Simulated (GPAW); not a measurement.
# PrS2 (Fm-3m) in GPAW: single point with LDA+U

Aim: the single point of PrS2 with LDA+U.

Program: GPAW 26.7.0. These are calculated values, not measurements. Logs are shortened: lines on timing, memory, paths and dates and some standing lists are left out, and cuts for length are marked. The log counts tension as positive stress, the text compression.

### 1 Starting point

Symmetry: Fm-3m, No. 225, cubic system. Conventional cell: a = 6.471 Å, b = 6.471 Å, c = 6.471 Å, α = 90.00°, β = 90.00°, γ = 90.00°. Pr (site symmetry m-3m) is surrounded by 8 S at 2.80 Å. S (site symmetry -43m) has 4 Pr at 2.80 Å as nearest neighbours.

The cell comes from a database or a generator and needn't be the stable form of this composition.

### 2 Single point, LDA+U, collinear spin, random start

run.py

```python
from ase import Atoms
from ase.dft.bandgap import bandgap
from ase.io import write
from ase.units import GPa
from gpaw import GPAW, PW

atoms = Atoms(['Pr', 'S', 'S'],
              cell=[[0.0, 3.23562753, 3.23562753],
                    [3.23562753, 0.0, 3.23562753],
                    [3.23562753, 3.23562753, 0.0]],
              scaled_positions=[[0.0, 0.0, 0.0],
                                [0.25, 0.25, 0.25],
                                [0.75, 0.75, 0.75]],
              pbc=True)
atoms.set_initial_magnetic_moments([-2.1, 0.0, 0.0])

calc = GPAW(mode=PW(800),
            xc='LDA',
            kpts={'size': (5, 5, 5), 'gamma': True},
            occupations={'name': 'methfessel-paxton', 'order': 0, 'width': 0.05},
            setups={'Pr': ':f,7.0'},
            nbands=27,
            convergence={'density': 1e-05, 'energy': 1e-05},
            maxiter=150,
            txt='gpaw.txt')
atoms.calc = calc
energy = atoms.get_potential_energy()
forces = atoms.get_forces()
stress = atoms.get_stress()
calc.write('gs.gpw')
write('result.traj', atoms)
print(f'Energy: {energy:.6f} eV')
print('Forces (eV/A):')
print(forces.round(4))
print('Stress (GPa):', (stress / GPa).round(3))
print('Moments:', calc.get_magnetic_moments().round(3))
print('Fermi level:', round(calc.get_fermi_level(), 4), 'eV')
print(f'Gap: {bandgap(calc)[0]:.4f} eV, direct: {bandgap(calc, direct=True)[0]:.4f} eV')
```

Potentials or basis: the program's PAW data sets (release 1.2.1) made for this functional, pw.

Launch:

```sh
OMP_NUM_THREADS=1 python run.py
```

gpaw.txt:

```text
__  _  _
 | _ |_)|_||  |
 |__||  | ||/\| - 26.7.0

Input parameters:
  mode=PW(ecut=800.0),
  convergence={'density': 1e-05, 'energy': 1e-05},
  kpts=MonkhorstPack(size=(5, 5, 5), gamma=True),
  maxiter=150,
  nbands=27,
  occupations=Occupations(name='methfessel-paxton', order=0, width=0.05),
  setups={'Pr': ':f,7.0'},
  xc=XC(name='LDA')

Diagonalizing LCAO Hamiltonian
Converting LCAO to pw mode

                      S

            S

       Pr

Atoms  # Å, Bohr magnetons
|   | symbol |        x |        y |        z |    initial magnetic moments |
|---|--------|----------|----------|----------|-----------------------------|
| 0 |     Pr | 0.000000 | 0.000000 | 0.000000 | ( 0.0000,  0.0000, -2.1000) |
| 1 |      S | 1.617814 | 1.617814 | 1.617814 | ( 0.0000,  0.0000,  0.0000) |
| 2 |      S | 4.853441 | 4.853441 | 4.853441 | ( 0.0000,  0.0000,  0.0000) |

Unit cell  # Å
| periodic |        x |        y |        z |  lengths |    angles |
|----------|----------|----------|----------|----------|-----------|
|      yes | 0.000000 | 3.235628 | 3.235628 | 4.575868 | 60.000000 |
|      yes | 3.235628 | 0.000000 | 3.235628 | 4.575868 | 60.000000 |
|      yes | 3.235628 | 3.235628 | 0.000000 | 4.575868 | 60.000000 |

Number of symmetries: 48
Symmetry operations  # r_c * U_cc + t_c -> r_c
|    | kind |            matrix            |
|----|------|------------------------------|
|  0 |  σ   |  1, 0, 0,  1, 0,-1,  1,-1, 0 |
|  1 |  C2  |  1, 0, 0,  1,-1, 0,  1, 0,-1 |
|  2 |  E   |  1, 0, 0,  0, 1, 0,  0, 0, 1 |
|  3 |  σ   |  1, 0, 0,  0, 0, 1,  0, 1, 0 |
|  4 |  C4  |  1, 0,-1,  1, 0, 0,  1,-1, 0 |
|  5 |  S6  |  1, 0,-1,  1,-1, 0,  1, 0, 0 |
|  6 |  σ   |  1, 0,-1,  0, 1,-1,  0, 0,-1 |
|  7 |  C3  |  1, 0,-1,  0, 0,-1,  0, 1,-1 |
|  8 |  S6  |  1,-1, 0,  1, 0, 0,  1, 0,-1 |
|  9 |  C4  |  1,-1, 0,  1, 0,-1,  1, 0, 0 |
| 10 |  C3  |  1,-1, 0,  0,-1, 1,  0,-1, 0 |
| 11 |  σ   |  1,-1, 0,  0,-1, 0,  0,-1, 1 |
| 12 |  σ   |  0, 1, 0,  1, 0, 0,  0, 0, 1 |
| 13 |  C4  |  0, 1, 0,  0, 1,-1, -1, 1, 0 |
| 14 |  C3  |  0, 1, 0,  0, 0, 1,  1, 0, 0 |
| 15 |  S6  |  0, 1, 0, -1, 1, 0,  0, 1,-1 |
| 16 |  C2  |  0, 1,-1,  1, 0,-1,  0, 0,-1 |
| 17 |  σ   |  0, 1,-1,  0, 1, 0, -1, 1, 0 |
| 18 |  S4  |  0, 1,-1,  0, 0,-1,  1, 0,-1 |
| 19 |  C4  |  0, 1,-1, -1, 1, 0,  0, 1, 0 |
| 20 |  C3  |  0, 0, 1,  1, 0, 0,  0, 1, 0 |
| 21 |  σ   |  0, 0, 1,  0, 1, 0,  1, 0, 0 |
| 22 |  S6  |  0, 0, 1,  0,-1, 1, -1, 0, 1 |
| 23 |  C4  |  0, 0, 1, -1, 0, 1,  0,-1, 1 |
| 24 |  S4  |  0, 0,-1,  1, 0,-1,  0, 1,-1 |
| 25 |  C3  |  0, 0,-1,  0, 1,-1,  1, 0,-1 |
| 26 |  C2  |  0, 0,-1,  0,-1, 0, -1, 0, 0 |
| 27 |  S6  |  0, 0,-1, -1, 0, 0,  0,-1, 0 |
| 28 |  S4  |  0,-1, 1,  1,-1, 0,  0,-1, 0 |
| 29 |  C4  |  0,-1, 1,  0, 0, 1, -1, 0, 1 |
| 30 |  C2  |  0,-1, 1,  0,-1, 0,  1,-1, 0 |
| 31 |  σ   |  0,-1, 1, -1, 0, 1,  0, 0, 1 |
| 32 |  C3  |  0,-1, 0,  1,-1, 0,  0,-1, 1 |
| 33 |  S6  |  0,-1, 0,  0, 0,-1, -1, 0, 0 |
| 34 |  S4  |  0,-1, 0,  0,-1, 1,  1,-1, 0 |
| 35 |  C2  |  0,-1, 0, -1, 0, 0,  0, 0,-1 |
| 36 |  C2  | -1, 1, 0,  0, 1, 0,  0, 1,-1 |
| 37 |  S6  | -1, 1, 0,  0, 1,-1,  0, 1, 0 |
| 38 |  S4  | -1, 1, 0, -1, 0, 1, -1, 0, 0 |
| 39 |  C3  | -1, 1, 0, -1, 0, 0, -1, 0, 1 |
| 40 |  S6  | -1, 0, 1,  0, 0, 1,  0,-1, 1 |
| 41 |  C2  | -1, 0, 1,  0,-1, 1,  0, 0, 1 |
| 42 |  C3  | -1, 0, 1, -1, 1, 0, -1, 0, 0 |
| 43 |  S4  | -1, 0, 1, -1, 0, 0, -1, 1, 0 |
| 44 |  C2  | -1, 0, 0,  0, 0,-1,  0,-1, 0 |
| 45 |  i   | -1, 0, 0,  0,-1, 0,  0, 0,-1 |
| 46 |  σ   | -1, 0, 0, -1, 1, 0, -1, 0, 1 |
| 47 |  C2  | -1, 0, 0, -1, 0, 1, -1, 1, 0 |

BZ-sampling:
  Number of BZ points: 125
  Number of IBZ points: 10

  Monkhorst-Pack size: [5, 5, 5]
  Monkhorst-Pack shift: [0, 0, 0]

K-points  # in reciprocal-cell coordinates
|   |                                coordinates |     weight |
|---|--------------------------------------------|------------|
| 0 | (  0.00000000,   0.00000000,   0.00000000) | 0.00800000 |
| 1 | (  0.20000000,   0.20000000,   0.00000000) | 0.04800000 |
| 2 | (  0.20000000,   0.20000000,   0.20000000) | 0.06400000 |
| 3 | (  0.40000000,   0.20000000,  -0.20000000) | 0.19200000 |
| 4 | (  0.40000000,   0.20000000,   0.20000000) | 0.09600000 |
| 5 | (  0.40000000,   0.40000000,  -0.40000000) | 0.19200000 |
| 6 | (  0.40000000,   0.40000000,  -0.20000000) | 0.09600000 |
| 7 | (  0.40000000,   0.40000000,   0.00000000) | 0.04800000 |
| 8 | (  0.40000000,   0.40000000,   0.20000000) | 0.19200000 |
| 9 | (  0.40000000,   0.40000000,   0.40000000) | 0.06400000 |

Plane wave coefficients: 3503
Cutoff: 800.0 eV

Spin-components: 2 (collinear spins)
Bands:           27
Projectors:      18
Spin-degeneracy: 1
Datatype:        complex128

Parallelization:
  kpt:    1
  domain: 1
  band:   1

Density:
  Valence electrons: 25.0
  Components: 2
  Grid points: [30 30 30]
  Charge: 0.0  # |e|

Potential:
  Grid points: [30 30 30]

species:
  Pr:
    name:    Praseodymium
    Z:       59.0
    valence: 13
    core:    46
    charge:  0.0  # [|e|]
    Hubbard: {U: 7.0,  # eV
              l: 3,
              scale: True}
    compensation charges:
      type: gauss
      rc: 0.35  # [Å]
      lmax: 2
    cutoffs:
      filter: 1.17  # [Å]
      core: 2.12  # [Å]
    projectors
    | kind |    occ | energy [eV] | rcut [Å] |
    |------|--------|-------------|----------|
    |   5s |  2.000 |     -39.136 |    1.164 |
    |   6s |  2.000 |      -3.591 |    1.164 |
    |   5p |  6.000 |     -21.539 |    1.164 |
    |   6p |  0.000 |      -1.289 |    1.164 |
    |   5d |  0.000 |      -2.154 |    1.164 |
    |   4f |  3.000 |      -1.429 |    1.164 |
    |    d |        |      25.057 |    1.164 |
    |    f |        |      25.783 |    1.164 |

    Using partial waves for Pr as LCAO basis

  S:
    name:    Sulfur
    Z:       16.0
    valence: 6
    core:    10
    charge:  0.0  # [|e|]
    compensation charges:
      type: gauss
      rc: 0.24  # [Å]
      lmax: 2
    cutoffs:
      filter: 1.77  # [Å]
      core: 1.66  # [Å]
    projectors
    | kind |    occ | energy [eV] | rcut [Å] |
    |------|--------|-------------|----------|
    |   3s |  2.000 |     -17.278 |    0.974 |
    |   3p |  4.000 |      -7.106 |    0.979 |
    |    s |        |       9.933 |    0.974 |
    |    p |        |      20.105 |    0.979 |
    |    d |        |       0.000 |    0.900 |

    Using partial waves for S as LCAO basis

Reference energy: -272825.701448  # eV

eigensolver:
  PPCG
  Converge bands: occupied
  niter=2

density mixing:
  MSR1-Mixer
  Pratt-step length: 0.05
  Maximum mixing coefficient: 0.75
  Old densities: 10
  SVD Regularization: 0.005
  Good broyden scale: 1.0
  Trust region scale: 1.0
  Backstep threshold: 4.0
  History deletion threshold: 6.0
  Fourier metric: weight=20.0, sigma=0.015

occupation numbers:
  Methfessel-Paxton:
    width: 0.0500  # eV
    order: 0

poisson solver:
  ecut: 6400.0  # eV

xc functional:
  name: None

convergence criteria:
- Maximum integral of absolute [dens]ity change: 1e-05 electrons / valence electron
- Maximum [total energy] change in last 3 cyles: 1e-05 eV / valence electron
- Maximum integral of absolute [eigenst]ate change: 4e-08 eV^2 / valence electron
maximum number of iterations: 150

SCF iterations
|iter     | |      energy | eigst |  dens |  magmom |
|---------|-|-------------|-------|-------|---------|
|iter:   1| |  -27.704017 | +0.26 |       |  -2.1015|
|iter:   2| |  -22.753231 | -1.47 | -0.56 |  -2.0231|
|iter:   3| |  -90.077120 | +1.22 | -0.61 |  -1.0473|
|iter:   4| |  -15.365888 | -0.20 | -0.03 |  -1.2741|
|iter:   5| |  -15.115963 | -2.06 | -1.07 |  -1.1732|
|iter:   6| |  -15.628818 | -2.23 | -1.20 |  -1.0691|
|iter:   7| |  -16.102660 | -2.58 | -1.38 |  -1.0847|
|iter:   8| |  -16.318039 | -2.73 | -1.45 |  -1.0850|
|iter:   9| |  -16.494921 | -2.30 | -1.24 |  -1.2771|
|iter:  10| |  -16.657461 | -2.12 | -1.28 |  -1.1405|
|iter:  11| |  -16.487975 | -2.08 | -1.00 |  -1.2474|
|iter:  12| |  -16.490046 | -2.27 | -1.24 |  -1.1667|
|iter:  13| |  -16.459064 | -3.64 | -1.12 |  -1.2197|
|iter:  14| |  -16.834909 | -1.63 | -1.32 |  -1.6356|
|iter:  15| |  -16.741742 | -2.98 | -1.22 |  -1.5970|
|iter:  16| |  -16.746769 | -4.44 | -2.04 |  -1.6240|
|iter:  17| |  -16.748079 | -4.83 | -2.24 |  -1.6233|
|iter:  18| |  -16.748170 | -5.41 | -2.74 |  -1.6088|
|iter:  19| |  -16.748184c| -5.72 | -3.16 |  -1.5955|
|iter:  20| |  -16.748183c| -7.49c| -3.79 |  -1.5937|
|iter:  21| |  -16.748180c| -7.85c| -3.90 |  -1.5930|
|iter:  22| |  -16.748180c| -8.39c| -4.60 |  -1.5933|
|iter:  23| |  -16.748180c| -8.57c| -5.28c|  -1.5934|

Converged in 23 steps
Energy contributions relative to reference atoms: (reference = -272825.701448)

Energy contributions:
  Kinetic:         -26.226685
  Coulomb:          17.969599
  Zero:              2.406892
  External:          0.000000
  Xc:              -10.895883
  Entropy:          -0.004207
  Spinorbit:         0.000000
  ----------------------------
  Free energy:     -16.750284
  Extrapolated:    -16.748180

dipole moment: (-40.478511, -40.478511, -40.478511)  # |e|*Ang

Total magnetic moment: (0.000000, 0.000000, -1.593362)

Local magnetic moments
|        x |        y |         z |
|----------|----------|-----------|
| 0.000000 | 0.000000 | -2.042075 |  # Pr   0
| 0.000000 | 0.000000 |  0.163313 |  # S    1
| 0.000000 | 0.000000 |  0.163313 |  # S    2

Fermi level: 6.934
Eigenvalues  # (at kpt = [0.000, 0.000, 0.000])
| band index |      eig [eV] | occ [0-1] |      eig [eV] | occ [0-1] |
|------------|---------------|-----------|---------------|-----------|
|          0 |       -26.739 |     1.000 |       -27.669 |     1.000 |
|        ... |               |           |               |           |
|          4 |        -5.743 |     1.000 |        -5.553 |     1.000 |
|          5 |        -3.506 |     1.000 |        -3.252 |     1.000 |
|          6 |         3.103 |     1.000 |         3.229 |     1.000 |
|          7 |         3.103 |     1.000 |         3.229 |     1.000 |
|          8 |         3.103 |     1.000 |         3.229 |     1.000 |
|          9 |         6.927 |     0.582 |         6.064 |     1.000 |
[... 8 lines left out ...]
|         18 |        13.234 |     0.000 |        12.002 |     0.000 |
|         19 |        13.835 |     0.000 |        12.002 |     0.000 |
|        ... |               |           |               |           |
|         26 |        15.993 |     0.000 |        15.829 |     0.000 |

No gap
No difference between direct/indirect transitions

Forces  # eV/Ang
|       x |        y |        z |
|---------|----------|----------|
| 0.00000 |  0.00000 |  0.00000 |  # Pr   0
| 0.00000 |  0.00000 |  0.00000 |  # S    1
| 0.00000 | -0.00000 | -0.00000 |  # S    2

Stress tensor  # eV/Ang^3
|         x |         y |         z |
|-----------|-----------|-----------|
| -0.025269 | -0.000000 |  0.000000 |
| -0.000000 | -0.025269 | -0.000000 |
|  0.000000 | -0.000000 | -0.025269 |

# Writing to gs.gpw (mode='')
```

It took 95 s on 1 thread of Arm Neoverse V1, shared host; peak memory 0.24 GiB.

Results:

```yaml
Free_energy: -16.7503 eV
Pressure: 4.0 GPa
Band_gap_on_the_k_mesh: none (metal or under the smearing width)
Net_moment: -1.59 μB per cell
Site_moments: Pr -2.04; S +0.16 μB
```

Caveat: one-centre terms of the f shell are cut off; the magnetic or orbital state may not be the lowest; spin-orbit coupling is left out, which moves the levels of the heavy elements. The state reached can hang on the start; a lower one may exist.
